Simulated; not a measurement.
**Two states of BaMnAsF**

```
Ba Mn As F
1.0
     9.54675    0.00000    0.00000
    -0.16809   -4.36258    0.00000
     0.00000    0.00000   12.31814
Ba Mn As F
2 2 2 2
Direct
  0.33597 0.26663 0.08118
  0.64993 0.71548 0.26345
  0.00391 0.71773 0.07600
  0.99717 0.17126 0.24887
  0.14162 0.66956 0.24900
  0.85552 0.23343 0.09365
  0.47855 0.71686 0.07570
  0.52396 0.22815 0.24517
```

Single point with r2SCAN, with U_eff = 1.36 eV on Mn d (all-electron-ortho-atomic projectors). Cutoff 500 eV, PAW datasets, 2×4×1 Γ-centred k mesh, fermi-dirac filling (width 0.1 eV). The cell carries a charge of -2 e on a uniform background.

State A: Mn3 up, Mn4 down (collinear spin). State B: Mn3 up, Mn4 up (collinear spin).

Compare the two self-consistent states.

State A is lower by 32.3 meV an atom at zero smearing; in free energy at this smearing B lies +31.1 meV an atom from A.

```tsv
state	free energy (meV/atom)	largest moment in a small sphere (μB)	net moment (μB/cell)	gap on mesh (eV)	pressure (GPa)	largest force (eV/Å)
A	0.0	4.23	0.13	metal	n/a	1.39
B	31.1	4.35	9.77	metal	n/a	1.49
```

Origin: a slab in vacuum, so it need not be a known compound. Caveats: another magnetic order, which this cell may not hold, can open a gap; the k mesh is coarse if the cell is a metal; charged cell with a uniform background; stress is the mean over slab and vacuum.

Two timed runs behind this (inputs of 8 atoms) needed 2.5 min of wall time each, on one thread (processor not recorded). The program was a development build.
